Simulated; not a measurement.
**Na₂Se: frozen-core PAW against all-electron methods**

```
CELL_PARAMETERS angstrom
0.00000 3.42421 3.42421
3.42421 0.00000 3.42421
3.42421 3.42421 0.00000
ATOMIC_POSITIONS crystal
Se 0.00000 0.00000 0.00000
Na 0.25000 0.25000 0.25000
Na 0.75000 0.75000 0.75000
```

Atom numbers follow the list: Se1, Na2, Na3.

The structure comes from a relaxation in the same program, started in the fluorite type, and has space group Fm-3m. Whether it is a known phase or the ground state wasn't checked.

Levels of theory: DFT, PBE, PAW with the program's default frozen-core files, scalar-relativistic; DFT, PBE, all-electron PAW with datasets made for the crystal, scalar-relativistic; DFT, PBE, all-electron LAPW, scalar-relativistic.

For PAW: a Γ-centred 11×11×11 k mesh, Fermi–Dirac smearing of 0.05 eV, cutoff 420 eV, no spin polarisation. The crystal-made all-electron datasets (AE datasets) take a cutoff of 160 eV at this cell. LAPW targets a basis error of 0.5 meV/atom. The runs share mesh, smearing and spin set-up. Plane-wave (PAW) pressures include the program's estimate of the Pulay term.

Stress and pressure are positive in compression.

Levels count from the top of the valence band.

```
                      quantity     PAW  AE datasets    LAPW
                pressure (GPa)    0.00         0.02    0.02
                 band gap (eV)   2.014        2.014   2.014
highest filled level at U (eV)  -0.395       -0.394  -0.394
  lowest empty level at U (eV)   4.176        4.176   4.176
highest filled level at W (eV)  -0.632       -0.632  -0.632
  lowest empty level at W (eV)   4.542        4.542   4.542
highest filled level at K (eV)  -0.395       -0.394  -0.394
  lowest empty level at K (eV)   4.176        4.176   4.176
```

Run times: 3 timed runs behind this (inputs of 3 atoms) took 13 to 28 s of wall time each, on one thread (processor not recorded). The program was a development build.
